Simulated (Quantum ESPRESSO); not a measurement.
# MgO(001), stepped through the number of layers, part 4 of 11

Wanted: a table for MgO(001) against the number of layers, and what can be fitted to it.

Quantum ESPRESSO 7.5; plane-wave DFT, PBE, GBRV ultrasoft pseudopotentials.

So far. Step 2 (Variable-cell relaxation of the reference):  The last row is no step: it is a fresh SCF in the final cell with a new plane-wave basis, +0 meV from the row before. Step 4 (Relaxation with pw.x, 3 layers): The relaxation lowers the energy by 4 meV an atom.

## 5. SCF with pw.x, 3 layers

A run with the dipole correction and no field is the reference.

Contents of m0.f0.in:

```
&control
  prefix = 'm0.f0'
  outdir = './out'
  pseudo_dir = './pseudo'
  calculation = 'scf'
  tprnfor = .true.
  tefield = .true.
  dipfield = .true.
/
&system
  ibrav = 0
  nat = 6
  ntyp = 2
  ecutwfc = 40
  ecutrho = 200
  occupations = 'fixed'
  edir = 3
  emaxpos = 0.97
  eopreg = 0.04
  eamp = 0.0
  nbnd = 28
/
&electrons
  conv_thr = 1e-09
  mixing_beta = 0.4
  electron_maxstep = 120
  mixing_mode = 'plain'
/
ATOMIC_SPECIES
  Mg  24.3050  mg_pbe_v1.4.uspp.F.UPF
  O   15.9990  o_pbe_v1.2.uspp.F.UPF
CELL_PARAMETERS angstrom
  3.00734847000000 0.00000000000000 0.00000000000000
  0.00000000000000 3.00734847000000 0.00000000000000
  0.00000000000000 0.00000000000000 20.22678107146949
ATOMIC_POSITIONS crystal
  Mg  0.000000000000 0.000000000000 0.395877379000
  O   0.500000000000 0.500000000000 0.393529594900
  Mg  0.500000000000 0.500000000000 0.500000000000
  O   0.000000000000 0.000000000000 0.500000000000
  Mg  0.000000000000 0.000000000000 0.604122621000
  O   0.500000000000 0.500000000000 0.606470405100
K_POINTS automatic
  6 6 1 0 0 0
```

On the command line:

```console
> OMP_NUM_THREADS=1 mpirun -n 8 pw.x -nk 2 -in m0.f0.in > m0.f0.out
```

What it wrote:

```text
[banner, memory and clock lines left out]
Program PWSCF v.7.5 starts
[citation notice left out]

[...]
bravais-lattice index     =            0
     lattice parameter (alat)  =       5.6831  a.u.
     unit-cell volume          =    1234.4994 (a.u.)^3
     number of atoms/cell      =            6
     number of atomic types    =            2
     number of electrons       =        48.00
     number of Kohn-Sham states=           28
     kinetic-energy cutoff     =      40.0000  Ry
     charge density cutoff     =     200.0000  Ry
     scf convergence threshold =      1.0E-09
     mixing beta               =       0.4000
     number of iterations used =            8  plain     mixing
     Exchange-correlation= SLA  PW   PBE  PBE
                           (   1   4   3   4   0   0   0)

[...]
PseudoPot. # 1 for Mg read from file:
     ./pseudo/mg_pbe_v1.4.uspp.F.UPF
     Pseudo is Ultrasoft, Zval = 10.0
     Generated by new atomic code, or converted to UPF format
     Using radial grid of  821 points,  7 beta functions with:
                l(1) =   0
                l(2) =   0
                l(3) =   0
                l(4) =   1
                l(5) =   1
                l(6) =   2
                l(7) =   2
     Q(r) pseudized with  8 coefficients,  rinner =    1.200   1.200   1.200
                                                       1.200   1.200

     PseudoPot. # 2 for O  read from file:
     ./pseudo/o_pbe_v1.2.uspp.F.UPF
     Pseudo is Ultrasoft + core correction, Zval =  6.0
     Generated by new atomic code, or converted to UPF format
     Using radial grid of  737 points,  5 beta functions with:
                l(1) =   0
                l(2) =   0
                l(3) =   1
                l(4) =   1
                l(5) =   2
     Q(r) pseudized with  8 coefficients,  rinner =    0.900   0.900   0.900
                                                       0.900   0.900

     atomic species   valence    mass     pseudopotential
     Mg               10.00    24.30500     Mg( 1.00)
     O                 6.00    15.99900     O ( 1.00)

     No symmetry found

[...]
number of k points=    20
[...]
Dense  grid:    58881 G-vectors     FFT dimensions: (  25,  25, 180)

     Smooth grid:    42333 G-vectors     FFT dimensions: (  24,  24, 160)

     Check: negative core charge=   -0.000001

     Initial potential from superposition of free atoms

     starting charge      47.0993, renormalised to      48.0000

     negative rho (up, down):  5.691E-04 0.000E+00

     Adding external electric field

     Computed dipole along edir(3) :
        Dipole               -0.0000 Ry au,         -0.0000 Debye
        Dipole field         -0.0000 Ry au,

        Potential amp.        0.0000 Ry
        Total length         36.6942 bohr

     Starting wfcs are   27 randomized atomic wfcs +    1 random wfcs

     per-process dynamical memory:    27.7 Mb

     Self-consistent Calculation

     iteration #  1     ecut=    40.00 Ry     beta= 0.40
     Davidson diagonalization with overlap
     ethr =  1.00E-02,  avg # of iterations =  4.4

     negative rho (up, down):  4.159E-04 0.000E+00

     Adding external electric field

     Computed dipole along edir(3) :
        Dipole               -0.0000 Ry au,         -0.0000 Debye
        Dipole field         -0.0000 Ry au,

        Potential amp.        0.0000 Ry
        Total length         36.6942 bohr

     total energy              =    -473.25866158 Ry
     estimated scf accuracy    <       1.35256886 Ry

     iteration #  2     ecut=    40.00 Ry     beta= 0.40
[...]
negative rho (up, down):  3.204E-04 0.000E+00

[...]
Dipole                0.0000 Ry au,          0.0001 Debye
[...]
total energy              =    -473.54621020 Ry
     estimated scf accuracy    <       0.11918651 Ry

     iteration #  3     ecut=    40.00 Ry     beta= 0.40
[...]
negative rho (up, down):  3.173E-04 0.000E+00

[...]
Dipole               -0.0000 Ry au,         -0.0000 Debye
[...]
total energy              =    -473.54482143 Ry
     estimated scf accuracy    <       0.02546253 Ry

     iteration #  4     ecut=    40.00 Ry     beta= 0.40
[...]
negative rho (up, down):  2.922E-04 0.000E+00

[...]
Dipole               -0.0000 Ry au,         -0.0000 Debye
[...]
total energy              =    -473.54670437 Ry
     estimated scf accuracy    <       0.00254601 Ry

     iteration #  5     ecut=    40.00 Ry     beta= 0.40
[...]
negative rho (up, down):  2.774E-04 0.000E+00

[...]
Dipole               -0.0000 Ry au,         -0.0000 Debye
[...]
total energy              =    -473.54689512 Ry
     estimated scf accuracy    <       0.00028812 Ry

     iteration #  6     ecut=    40.00 Ry     beta= 0.40
[...]
negative rho (up, down):  2.652E-04 0.000E+00

[...]
Dipole               -0.0000 Ry au,         -0.0000 Debye
[...]
total energy              =    -473.54694732 Ry
     estimated scf accuracy    <       0.00008236 Ry

[...]
iteration # 10     ecut=    40.00 Ry     beta= 0.40
[...]
negative rho (up, down):  2.564E-04 0.000E+00

[...]
Dipole               -0.0000 Ry au,         -0.0000 Debye
[...]
total energy              =    -473.54695221 Ry
     estimated scf accuracy    <       0.00000011 Ry

     iteration # 11     ecut=    40.00 Ry     beta= 0.40
[...]
negative rho (up, down):  2.562E-04 0.000E+00

[...]
Dipole               -0.0000 Ry au,         -0.0000 Debye
[...]
total energy              =    -473.54695221 Ry
     estimated scf accuracy    <       0.00000002 Ry

     iteration # 12     ecut=    40.00 Ry     beta= 0.40
[...]
negative rho (up, down):  2.561E-04 0.000E+00

[...]
Dipole               -0.0000 Ry au,         -0.0000 Debye
[...]
total energy              =    -473.54695222 Ry
     estimated scf accuracy    <       0.00000001 Ry

     iteration # 13     ecut=    40.00 Ry     beta= 0.40
[...]
negative rho (up, down):  2.559E-04 0.000E+00

[...]
Dipole               -0.0000 Ry au,         -0.0000 Debye
[...]
End of self-consistent calculation

          k = 0.0000 0.0000 0.0000 (  5249 PWs)   bands (ev):

   -73.9799 -73.9799 -73.6069 -40.8215 -40.8213 -40.7056 -40.7056 -40.7053
   -40.7053 -40.3821 -40.3739 -40.3739 -17.9427 -17.0679 -16.7550  -4.5285
    -3.0309  -2.2378  -2.2378  -1.8769  -1.5235  -1.5235  -1.2210  -1.2210
     2.2123   2.7796   3.6993   4.5785

          k = 0.0000 0.1667 0.0000 (  5263 PWs)   bands (ev):

   -73.9793 -73.9793 -73.6063 -40.8207 -40.8204 -40.7154 -40.7152 -40.7043
   -40.7041 -40.3839 -40.3811 -40.3727 -17.7795 -16.9460 -16.6925  -4.4311
    -3.5677  -2.6054  -2.4606  -2.1723  -1.9997  -1.5022  -1.4503  -1.2574
     2.9454   3.1761   4.2185   5.0502

[...]
highest occupied, lowest unoccupied level (ev):    -1.2210    2.2123

!    total energy              =    -473.54695223 Ry
     estimated scf accuracy    <          4.5E-10 Ry

     The total energy is the sum of the following terms:
     one-electron contribution =   -3049.93401080 Ry
     hartree contribution      =    1523.37367478 Ry
     xc contribution           =     -73.17289631 Ry
     ewald contribution        =    1126.18628010 Ry
     electric field correction =       0.00000000 Ry

     convergence has been achieved in  13 iterations

     negative rho (up, down):  2.559E-04 0.000E+00

     Forces acting on atoms (cartesian axes, Ry/au):

     atom    1 type  1   force =     0.00000000    0.00000001    0.00001450
     atom    2 type  2   force =     0.00000000    0.00000000   -0.00000193
     atom    3 type  1   force =     0.00000000   -0.00000000   -0.00000012
     atom    4 type  2   force =     0.00000000    0.00000000    0.00000002
     atom    5 type  1   force =    -0.00000000   -0.00000001   -0.00001448
     atom    6 type  2   force =    -0.00000000   -0.00000000    0.00000201

     Total force =     0.000021     Total SCF correction =     0.000052
     SCF correction compared to forces is large: reduce conv_thr to get better values

[...]
```

Wall time 12 s (8 MPI ranks of Arm Neoverse V1, shared host); peak memory 0.65 GiB; 93 s of CPU time.

Numbers from this step:

| Quantity | Value |
| --- | --- |
| dipole along the normal | 0 e·Å |
| conduction bottom, on the run's zero | 2.212 eV |
| gap by band count | 3.433 eV |

## 6. Potential by pp.x, 3 layers

plot_num = 11 writes the bare and Hartree potential, from which vacuum levels or, in a crystal, the mean potential are read.

Contents of m0.f0.pot.in:

```
&inputpp
  prefix = 'm0.f0'
  outdir = './out'
  filplot = 'm0.f0.pot.dat'
  plot_num = 11
/
```

On the command line:

```console
> OMP_NUM_THREADS=1 mpirun -n 8 pp.x -in m0.f0.pot.in > m0.f0.pot.out
```

What it wrote:

```text
[banner, memory and clock lines left out]
Program POST-PROC v.7.5 starts

          URL

     ./out/m0.f0.save/

     IMPORTANT: XC functional enforced from input :
     Exchange-correlation= PBE
                           (   1   4   3   4   0   0   0)
     Any further DFT definition will be discarded
     Please, verify this is what you really want

     Check: negative core charge=   -0.000001

     negative rho (up, down):  2.559E-04 0.000E+00

     Adding external electric field

     Computed dipole along edir(3) :
        Dipole               -0.0000 Ry au,         -0.0000 Debye
        Dipole field         -0.0000 Ry au,

        Potential amp.        0.0000 Ry
        Total length         36.6942 bohr

     Calling punch_plot, plot_num =  11

     Adding external electric field

     Computed dipole along edir(3) :
        Dipole               -0.0000 Ry au,         -0.0000 Debye
        Dipole field         -0.0000 Ry au,

        Potential amp.        0.0000 Ry
        Total length         36.6942 bohr

     Writing data to file  m0.f0.pot.dat
     Message from routine chdens:
     namelist plot not found or invalid, exiting
```

Wall time 0.84 s (8 MPI ranks); peak memory 0.09 GiB.

Numbers from this step:

| Property | Result |
| --- | --- |
| slope of the potential above | -2.06e-6 eV/Å |
| upper vacuum line continued to the top atoms, over the valence top | 5.234 eV |
| slope of the potential below | -1.46e-5 eV/Å |
| lower vacuum line continued to the bottom atoms, over the valence top | 5.234 eV |
| vacuum level at the upper face over the valence top of the mesh | 5.234 eV |
| vacuum level at the lower face over the valence top of the mesh | 5.234 eV |

Electrostatic potential energy of an electron, with the sawtooth; zero at the highest filled level of the SCF mesh. Table of potential energy, planar mean by z:

z (Å), potential energy, planar mean (eV) and a bar from the least value:
```
        0        5.2 ##############################
        1        5.2 ##############################
        2        5.2 ##############################
        3        5.2 ##############################
        4        5.2 ##############################
        5        5.2 ##############################
        6        5.1 ##############################
        7        3.3 ###########################
        8      -15.1 
        9        2.1 #########################
       10      -14.5 #
       11        1.7 #########################
       12      -11.1 ######
       13        1.5 ########################
       14        5.0 ##############################
       15        5.2 ##############################
       16        5.2 ##############################
       17        5.2 ##############################
       18        5.2 ##############################
       19        5.2 ##############################
       20        5.2 ##############################
```

## 7. Ground state, 3 layers: field 0.1 V/Å

The same atoms in a field; the change of the dipole measures the screening.

m0.f1.in, as its differences from the input of step 5:

```diff
@@ -1,3 +1,3 @@
 &control
-  prefix = 'm0.f0'
+  prefix = 'm0.f1'
   outdir = './out'
@@ -19,3 +19,3 @@
   eopreg = 0.04
-  eamp = 0.0
+  eamp = 0.00194469
   nbnd = 28
@@ -27,2 +27,3 @@
   mixing_mode = 'plain'
+  startingpot = 'file'
 /
```

On the command line:

```console
> cp -r out/m0.f0.save out/m0.f1.save
> OMP_NUM_THREADS=1 mpirun -n 8 pw.x -nk 2 -in m0.f1.in > m0.f1.out
```

What it wrote:

```text
[banner, memory and clock lines left out]
Program PWSCF v.7.5 starts
[citation notice left out]

[...]
bravais-lattice index     =            0
     lattice parameter (alat)  =       5.6831  a.u.
     unit-cell volume          =    1234.4994 (a.u.)^3
     number of atoms/cell      =            6
     number of atomic types    =            2
     number of electrons       =        48.00
     number of Kohn-Sham states=           28
     kinetic-energy cutoff     =      40.0000  Ry
     charge density cutoff     =     200.0000  Ry
     scf convergence threshold =      1.0E-09
     mixing beta               =       0.4000
     number of iterations used =            8  plain     mixing
     Exchange-correlation= SLA  PW   PBE  PBE
                           (   1   4   3   4   0   0   0)

[...]
PseudoPot. # 1 for Mg read from file:
     ./pseudo/mg_pbe_v1.4.uspp.F.UPF
     Pseudo is Ultrasoft, Zval = 10.0
     Generated by new atomic code, or converted to UPF format
     Using radial grid of  821 points,  7 beta functions with:
                l(1) =   0
                l(2) =   0
                l(3) =   0
                l(4) =   1
                l(5) =   1
                l(6) =   2
                l(7) =   2
     Q(r) pseudized with  8 coefficients,  rinner =    1.200   1.200   1.200
                                                       1.200   1.200

     PseudoPot. # 2 for O  read from file:
     ./pseudo/o_pbe_v1.2.uspp.F.UPF
     Pseudo is Ultrasoft + core correction, Zval =  6.0
     Generated by new atomic code, or converted to UPF format
     Using radial grid of  737 points,  5 beta functions with:
                l(1) =   0
                l(2) =   0
                l(3) =   1
                l(4) =   1
                l(5) =   2
     Q(r) pseudized with  8 coefficients,  rinner =    0.900   0.900   0.900
                                                       0.900   0.900

     atomic species   valence    mass     pseudopotential
     Mg               10.00    24.30500     Mg( 1.00)
     O                 6.00    15.99900     O ( 1.00)

     No symmetry found

[...]
number of k points=    20
[...]
Dense  grid:    58881 G-vectors     FFT dimensions: (  25,  25, 180)

     Smooth grid:    42333 G-vectors     FFT dimensions: (  24,  24, 160)

     Check: negative core charge=   -0.000001

     The initial density is read from file :
     ./out/m0.f1.save/charge-density

     negative rho (up, down):  2.559E-04 0.000E+00

     Adding external electric field

     Computed dipole along edir(3) :
        Dipole               -0.0000 Ry au,         -0.0000 Debye
        Dipole field         -0.0000 Ry au,

        E field amplitude [Ha a.u.]:  1.9447E-03
        Potential amp.        0.1427 Ry
        Total length         36.6942 bohr

     Starting wfcs are   27 randomized atomic wfcs +    1 random wfcs

     per-process dynamical memory:    27.7 Mb

     Self-consistent Calculation

     iteration #  1     ecut=    40.00 Ry     beta= 0.40
     Davidson diagonalization with overlap
     c_bands:  1 eigenvalues not converged
     ethr =  1.00E-05,  avg # of iterations = 16.6

     negative rho (up, down):  2.554E-04 0.000E+00

     Adding external electric field

     Computed dipole along edir(3) :
        Dipole                0.0624 Ry au,          0.1585 Debye
        Dipole field          0.0006 Ry au,

        E field amplitude [Ha a.u.]:  1.9447E-03
        Potential amp.        0.0961 Ry
        Total length         36.6942 bohr

     total energy              =    -473.54682988 Ry
     estimated scf accuracy    <       0.00070936 Ry

     iteration #  2     ecut=    40.00 Ry     beta= 0.40
[...]
negative rho (up, down):  2.555E-04 0.000E+00

[...]
Dipole                0.0500 Ry au,          0.1272 Debye
[...]
E field amplitude [Ha a.u.]:  1.9447E-03
[...]
total energy              =    -473.54703904 Ry
     estimated scf accuracy    <       0.00006392 Ry

     iteration #  3     ecut=    40.00 Ry     beta= 0.40
[...]
negative rho (up, down):  2.556E-04 0.000E+00

[...]
Dipole                0.0500 Ry au,          0.1271 Debye
[...]
E field amplitude [Ha a.u.]:  1.9447E-03
[...]
total energy              =    -473.54705126 Ry
     estimated scf accuracy    <       0.00000044 Ry

     iteration #  4     ecut=    40.00 Ry     beta= 0.40
[...]
negative rho (up, down):  2.556E-04 0.000E+00

[...]
Dipole                0.0510 Ry au,          0.1296 Debye
[...]
E field amplitude [Ha a.u.]:  1.9447E-03
[...]
total energy              =    -473.54705132 Ry
     estimated scf accuracy    <       0.00000012 Ry

     iteration #  5     ecut=    40.00 Ry     beta= 0.40
[...]
negative rho (up, down):  2.556E-04 0.000E+00

[...]
Dipole                0.0509 Ry au,          0.1293 Debye
[...]
E field amplitude [Ha a.u.]:  1.9447E-03
[...]
total energy              =    -473.54705134 Ry
     estimated scf accuracy    <       0.00000003 Ry

     iteration #  6     ecut=    40.00 Ry     beta= 0.40
[...]
negative rho (up, down):  2.556E-04 0.000E+00

[...]
Dipole                0.0509 Ry au,          0.1295 Debye
[...]
E field amplitude [Ha a.u.]:  1.9447E-03
[...]
total energy              =    -473.54705135 Ry
     estimated scf accuracy    <          1.1E-09 Ry

     iteration #  7     ecut=    40.00 Ry     beta= 0.40
[...]
negative rho (up, down):  2.556E-04 0.000E+00

[...]
Dipole                0.0510 Ry au,          0.1296 Debye
[...]
E field amplitude [Ha a.u.]:  1.9447E-03
[...]
End of self-consistent calculation

          k = 0.0000 0.0000 0.0000 (  5249 PWs)   bands (ev):

   -74.0194 -73.9120 -73.5928 -40.8603 -40.7540 -40.7451 -40.7451 -40.6374
   -40.6374 -40.3680 -40.3598 -40.3598 -17.9298 -17.0613 -16.7322  -4.5153
    -3.0185  -2.2251  -2.2251  -1.8604  -1.5168  -1.5168  -1.1980  -1.1980
     2.1880   2.8116   3.5426   4.6970

          k = 0.0000 0.1667 0.0000 (  5263 PWs)   bands (ev):

   -74.0187 -73.9114 -73.5922 -40.8595 -40.7551 -40.7531 -40.7439 -40.6473
   -40.6361 -40.3698 -40.3670 -40.3586 -17.7664 -16.9417 -16.6674  -4.4179
    -3.5550  -2.5966  -2.4450  -2.1596  -1.9819  -1.4978  -1.4338  -1.2321
     2.8674   3.2668   4.0472   5.1687

[...]
highest occupied, lowest unoccupied level (ev):    -1.1980    2.1880

!    total energy              =    -473.54705134 Ry
     estimated scf accuracy    <          6.1E-10 Ry

     The total energy is the sum of the following terms:
     one-electron contribution =   -3049.93171506 Ry
     hartree contribution      =    1523.37136753 Ry
     xc contribution           =     -73.17281202 Ry
     ewald contribution        =    1126.18628010 Ry
     electric field correction =      -0.00017190 Ry

     convergence has been achieved in   7 iterations

     negative rho (up, down):  2.556E-04 0.000E+00

     Forces acting on atoms (cartesian axes, Ry/au):

     atom    1 type  1   force =    -0.00000004   -0.00000004    0.00204545
     atom    2 type  2   force =    -0.00000001    0.00000003   -0.00205445
     atom    3 type  1   force =     0.00000007    0.00000001    0.00231683
     atom    4 type  2   force =    -0.00000001    0.00000003   -0.00232094
     atom    5 type  1   force =     0.00000001   -0.00000006    0.00207417
     atom    6 type  2   force =    -0.00000001    0.00000004   -0.00206105

     Total force =     0.005264     Total SCF correction =     0.000076

[...]
```

Run time: 8.1 s. Hardware: 8 MPI ranks; peak memory 0.65 GiB.

This step gave:

- free energy: -6442.9359 eV
- dipole along the normal: 0.02698 e·Å
- valence top, on the run's zero: -1.198 eV
- conduction bottom, on the run's zero: 2.188 eV
- gap by band count: 3.386 eV

(Continued in part 5 of 11.)

[Logs are printed without paths, hosts, clocks, repeated set-up lines and the standing remarks that a program may print on its own settings, such as how far it seeks lower states.]

[Hosts, paths, dates, database ids (printed as entryN), source tags and the programs' standing remarks are cut or masked in the printed files.]

[Maps of the electrostatic potential energy from the unnamed code leave out the sawtooth potential of an applied field or a dipole correction, so their vacuum need not be flat; planar profiles and work functions include it.]
